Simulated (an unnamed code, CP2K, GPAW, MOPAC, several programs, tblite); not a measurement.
**CaCd2P2 (CaAl2Si2 type) from semi-empirical methods to plane-wave DFT**

CaCd2P2, CaAl2Si2 type, relaxed with r2SCAN in the unnamed code, was computed with several methods. It is trigonal, P-3m1 (No. 164); a = 4.288 Å, c = 7.041 Å in the conventional setting, 22.43 Å³ an atom. Around Ca lie 6 P at 3.00 Å; around Cd lie 4 P at 2.62–2.80 Å; around P lie 4 Cd at 2.62–2.80 Å and 3 Ca at 3.00 Å. Values at 0 K without nuclear motion; spin polarisation is off, and the phase may be a hypothetical one.

```cif
data_structure
_symmetry_space_group_name_H-M 'P-3m1'
_symmetry_Int_Tables_number 164
_cell_length_a 4.2883
_cell_length_b 4.2883
_cell_length_c 7.0413
_cell_angle_alpha 90.000
_cell_angle_beta 90.000
_cell_angle_gamma 120.000
_cell_volume 112.14
loop_
_atom_site_label
_atom_site_type_symbol
_atom_site_symmetry_multiplicity
_atom_site_Wyckoff_symbol
_atom_site_fract_x
_atom_site_fract_y
_atom_site_fract_z
_atom_site_occupancy
Ca1 Ca 1 a 0.00000 0.00000 0.00000 1
Cd1 Cd 2 d 0.33333 0.66667 0.63821 1
P1 P 2 d 0.33333 0.66667 0.24084 1
```

Gaps and times are for a single point on this cell; volume and bulk modulus come from each method's own relaxation or energy curve at fixed shape, which is too stiff where a cell has free coordinates or axes. Times are rough, from shared hosts (Arm Neoverse V1), and each method has its own mesh and cell size. A dagger marks a closed or tiny gap in a crystal that DFT finds insulating: a failure of the method or a wrong SCF state. A double dagger marks a value from a curve with shape and coordinates held. PM7 (MOPAC): levels, charges or heat of formation failed a check of plausibility, so no values are given. A star marks a curve whose lowest point is an end point. PM6 (MOPAC), PM7 (MOPAC), GFN1-xTB (tblite), GFN2-xTB (tblite) treat a cluster of cells at its zone centre, which samples few k points: where these miss a band edge, the gap comes out too large for that reason alone. Gaps from k meshes are read at a limited set of points (mesh, symmetry points, PBE's band edges), so each method's own least gap may be somewhat smaller. xTB and the PM methods were fitted mostly to molecules, and can miss a solid's gap by electronvolts. Minimal bases can be far off for gaps. GLLB-SC's gap includes the derivative discontinuity. d marks a direct gap, i an indirect one (no mark: not told apart), a dash a value that wasn't computed or didn't pass its checks.

```json
{"method": "light PBE (260 eV, its own mesh)", "kind": "light plane-wave", "gap (eV)": "0.92 d", "own volume (Å³/atom)": "–", "bulk modulus (GPa)": "–", "atoms computed": "5", "processor time": "2.7 s"}
{"method": "GFN1-xTB (tblite)", "kind": "tight binding", "gap (eV)": "0.19†", "own volume (Å³/atom)": "–", "bulk modulus (GPa)": "–", "atoms computed": "90"}
{"method": "PM7 (MOPAC)", "kind": "semi-empirical", "gap (eV)": "–", "own volume (Å³/atom)": "–", "bulk modulus (GPa)": "–", "atoms computed": "90"}
{"method": "GFN2-xTB (tblite)", "kind": "tight binding", "gap (eV)": "1.38", "own volume (Å³/atom)": "–", "bulk modulus (GPa)": "–", "atoms computed": "90"}
{"method": "PM6 (MOPAC)", "kind": "semi-empirical", "gap (eV)": "4.63", "own volume (Å³/atom)": "–", "bulk modulus (GPa)": "–", "atoms computed": "90"}
{"method": "PBE/SZV (CP2K)", "kind": "small basis", "gap (eV)": "0.85 d", "own volume (Å³/atom)": "25.02*‡", "bulk modulus (GPa)": "–", "atoms computed": "5"}
{"method": "PBE", "kind": "semilocal", "gap (eV)": "0.87 d", "own volume (Å³/atom)": "22.74", "bulk modulus (GPa)": "61‡", "atoms computed": "5", "processor time": "20 s"}
{"method": "PBE/DZVP (CP2K)", "kind": "small basis", "gap (eV)": "0.86 d", "own volume (Å³/atom)": "23.09‡", "bulk modulus (GPa)": "60‡", "atoms computed": "5"}
{"method": "r2SCAN", "kind": "semilocal", "gap (eV)": "1.34 d", "own volume (Å³/atom)": "22.43", "bulk modulus (GPa)": "67‡", "atoms computed": "5", "processor time": "50 s"}
{"method": "GLLB-SC (GPAW)", "kind": "model potential", "gap (eV)": "1.81", "own volume (Å³/atom)": "–", "bulk modulus (GPa)": "–", "atoms computed": "5"}
```

Against r2SCAN (1.34 eV) and with closed or daggered gaps left aside, the nearest gap at the points sampled is that of GFN2-xTB (tblite) (+0.04 eV) and the farthest that of PM6 (MOPAC) (+3.29 eV). r2SCAN is only a yardstick of convenience: semilocal gaps usually lie below measured ones, which GLLB-SC and hybrids aim to mend.

Volumes against r2SCAN's: PBE +1.4 %.

Spin-orbit coupling is left out.
